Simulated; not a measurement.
A relaxed cell of TiW3N4 is given with its symmetry left out. The cell was found from a structure generator's guess, not taken from experiment.

The calculation used DFT PBE, scalar-relativistic, plane waves, PAW. Cutoff 420 eV, Γ-centred mesh, Gaussian smearing, no spin polarisation.

```yaml
crystal:
  lattice:
    - [5.74959, 0.00000, 0.00000]
    - [-2.87479, 4.97929, 0.00000]
    - [0.00000, 0.00000, 2.83270]
  atoms:
    - { symbol: Ti, position: [0.00000, 0.00000, 0.50000] }
    - { symbol: W, position: [0.99813, 0.49907, 0.50000] }
    - { symbol: W, position: [0.50093, 0.00187, 0.50000] }
    - { symbol: W, position: [0.50093, 0.49907, 0.50000] }
    - { symbol: N, position: [0.83350, 0.66699, 0.00000] }
    - { symbol: N, position: [0.83350, 0.16650, 0.00000] }
    - { symbol: N, position: [0.33333, 0.66667, 0.00000] }
    - { symbol: N, position: [0.33301, 0.16650, 0.00000] }
```

Formation energies are uncorrected and refer to the elements' standard structures at the same level (N₂ as a molecule).

Question: What space group does it have?

Answer: P-6m2 (No. 187), with Ti and W ordered on tungsten carbide sites. Conventional cell: a = 5.750 Å, c = 2.833 Å. Around Ti lie 6 N at 2.18 Å, 2 Ti at 2.83 Å and 6 W at 2.87 Å; W is surrounded by 6 N at 2.18–2.19 Å, 6 W at 2.83–2.89 Å and 2 Ti at 2.87 Å; N on a site of symmetry mm2 is surrounded by 4 W at 2.18 Å and 2 Ti at 2.18 Å; around N on a site of symmetry -6m2 lie 6 W at 2.19 Å.

Question: What is its formation energy per atom?

Answer: −0.57 eV/atom. Whether it is stable depends on the other phases of the system, which aren't compared here.

Question: Is it a metal?

Answer: Yes, bands cross the Fermi level on the 12×12×14 mesh.

The last run used a 12×12×14 mesh (in the run's order of axes) for its 8-atom cell and Gaussian smearing of 0.10 eV. These runs have no spin–orbit coupling, which can matter for W. A structure relaxed within its symmetry needn't be a true minimum.

Wall times with 8 atoms in the input, where recorded: PBE single point, 24 s; PBE cell relaxation (3 runs), 35 s to 4.4 min each. They ran on one thread of Intel Xeon Platinum 8259CL (Skylake/Cascade Lake). Launch command: `dft run input.yaml --threads 1 --pin off --max-ram 2560MiB --backend cpu --events-out ev --progress --plain --runs-dir out`. This isn't a like-for-like benchmark. The hosts were shared, so the times are rough. The program was a development build.
